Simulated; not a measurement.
## Zone-centre phonons of SnPb at 9.3 GPa: input and output

The calculation used DFT LDA, scalar-relativistic, plane waves, PAW.

Launched with:
```bash
dft run input.yaml --threads 1 --pin off --max-ram 1228MiB --backend cpu --events-out ev --progress --plain --runs-dir out
```

Input (bare energies are in eV):
```yaml
crystal:
  lattice:
    - [0.0, 2.9495, 2.9495]
    - [2.9495, 0.0, 2.9495]
    - [2.9495, 2.9495, 0.0]
  atoms:
    - { symbol: Sn, position: [0.0, 0.0, 0.0] }
    - { symbol: Pb, position: [0.5, 0.5, 0.5] }
basis:
  ecutwfc: 420
kpoints:
  mp_grid: { grid: [12, 12, 12] }
hamiltonian:
  xc: lda
scf:
  occupations: { method: fermi_dirac, width: 0.15 }
output:
  eigenvalues: true
phonons:
  method: dfpt
  eigenvectors: true
```

The end of the output:
```
--- Phonons (Γ-DFPT): 2 representative perturbations + reference, on 163 of 1728 k-points (Σ response iterations 6) ---
  k mesh reduced under 8 symmetry operations, with k and −k counted as one. Each operation leaves every solved perturbation unchanged. A smaller set is not used because it would not reduce the number of displacements ...
  ASR residual: 6.403e-5 → 0.000e0 eV/Å²; symmetrization residual: 2.265e-5 eV/Å²
  ASR residual per site (eV/Å²): 4.85e-5 6.40e-5
  Γ frequencies (cm⁻¹): 0.00 0.00 0.00 138.60 138.60 138.60
  non-analytic LO–TO correction: not included (Born effective charges unavailable; polar crystals: no LO–TO splitting at Γ)
```

Time: 46 s on 1 thread of Arm Neoverse V2, on a shared host, peak memory 0.73 GiB.

The cell is the ideal cubic rocksalt prototype; whether it is the stable structure of this composition wasn't checked. In a metal, frequencies and elastic constants depend on the k mesh and the smearing, soft modes and shear constants most. Spin–orbit coupling is left out, which can shift energies with elements as heavy as these.